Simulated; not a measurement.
Method: DFT PBE, scalar-relativistic, plane waves, PAW. Settings: cutoff 420 eV, Γ-centred meshes spaced at most about 0.3 Å⁻¹, and about 0.25 Å⁻¹ or finer for metals (2π included), Gaussian smearing. No spin polarisation in the final relaxations.

These are static total energies at zero pressure. All come from trial cells, and lower structures may exist.

Question: Which of these relaxed structures of Zn₂InO is the lowest in energy?
A.

```cif
data_structure
_symmetry_space_group_name_H-M 'P4/mmm'
_symmetry_Int_Tables_number 123
_cell_length_a 2.9111
_cell_length_b 2.9111
_cell_length_c 7.1982
_cell_angle_alpha 90.000
_cell_angle_beta 90.000
_cell_angle_gamma 90.000
_cell_volume 61.00
loop_
_atom_site_label
_atom_site_type_symbol
_atom_site_symmetry_multiplicity
_atom_site_Wyckoff_symbol
_atom_site_fract_x
_atom_site_fract_y
_atom_site_fract_z
_atom_site_occupancy
Zn1 Zn 2 g 0.00000 0.00000 0.67953 1
In1 In 1 c 0.50000 0.50000 0.00000 1
O1 O 1 d 0.50000 0.50000 0.50000 1
```

B.

```cif
data_structure
_symmetry_space_group_name_H-M 'P-6m2'
_symmetry_Int_Tables_number 187
_cell_length_a 3.1746
_cell_length_b 3.1746
_cell_length_c 7.1513
_cell_angle_alpha 90.000
_cell_angle_beta 90.000
_cell_angle_gamma 120.000
_cell_volume 62.41
loop_
_atom_site_label
_atom_site_type_symbol
_atom_site_symmetry_multiplicity
_atom_site_Wyckoff_symbol
_atom_site_fract_x
_atom_site_fract_y
_atom_site_fract_z
_atom_site_occupancy
Zn1 Zn 2 g 0.00000 0.00000 0.18168 1
In1 In 1 f 0.66667 0.33333 0.50000 1
O1 O 1 c 0.33333 0.66667 0.00000 1
```

C.

```cif
data_structure
_symmetry_space_group_name_H-M 'P-4m2'
_symmetry_Int_Tables_number 115
_cell_length_a 3.2057
_cell_length_b 3.2057
_cell_length_c 6.8466
_cell_angle_alpha 90.000
_cell_angle_beta 90.000
_cell_angle_gamma 90.000
_cell_volume 70.36
loop_
_atom_site_label
_atom_site_type_symbol
_atom_site_symmetry_multiplicity
_atom_site_Wyckoff_symbol
_atom_site_fract_x
_atom_site_fract_y
_atom_site_fract_z
_atom_site_occupancy
Zn1 Zn 2 g 0.50000 0.00000 0.82356 1
In1 In 1 c 0.50000 0.50000 0.50000 1
O1 O 1 a 0.00000 0.00000 0.00000 1
```

D.

```cif
data_structure
_symmetry_space_group_name_H-M 'P4/mmm'
_symmetry_Int_Tables_number 123
_cell_length_a 4.0716
_cell_length_b 4.0716
_cell_length_c 4.4955
_cell_angle_alpha 90.000
_cell_angle_beta 90.000
_cell_angle_gamma 90.000
_cell_volume 74.53
loop_
_atom_site_label
_atom_site_type_symbol
_atom_site_symmetry_multiplicity
_atom_site_Wyckoff_symbol
_atom_site_fract_x
_atom_site_fract_y
_atom_site_fract_z
_atom_site_occupancy
Zn1 Zn 2 e 0.00000 0.50000 0.50000 1
In1 In 1 a 0.00000 0.00000 0.00000 1
O1 O 1 d 0.50000 0.50000 0.50000 1
```

Answer: C. It has space group P-4m2 (No. 115); the next, B, with space group P-6m2 (No. 187), lies 170 meV/atom higher. Counting In or Zn atoms around O (for each partner element, those within 1.25 times its shortest distance or 1.15 times the sum of covalent radii, where it is the nearest in units of that sum or under 1.3; the shortest distance is added where it is long for a bond), the lowest has O 4 and the next has O 6 from 2.2 Å.

In P-4m2, P-6m2, P4/mmm at 18.6 Å³/atom, P4/mmm at 15.2 Å³/atom an odd number of electrons in the primitive cell allows no gap without spin; a larger cell or a magnetic state could open one. Cells relaxed within their symmetry can be saddle points. Some candidate types were left out of the draw beforehand, so a known form may be missing.

Timing: 4 of the runs behind this (PBE cell relaxation; inputs of 4 atoms) took 34 to 69 s of wall time each, on one thread of Intel Xeon 6975P-C (Granite Rapids). Launch command: `dft run input.yaml --threads 1 --pin off --max-ram 2560MiB --backend cpu --events-out ev --progress --plain --runs-dir out`. The hosts were shared, and the program was a development build.
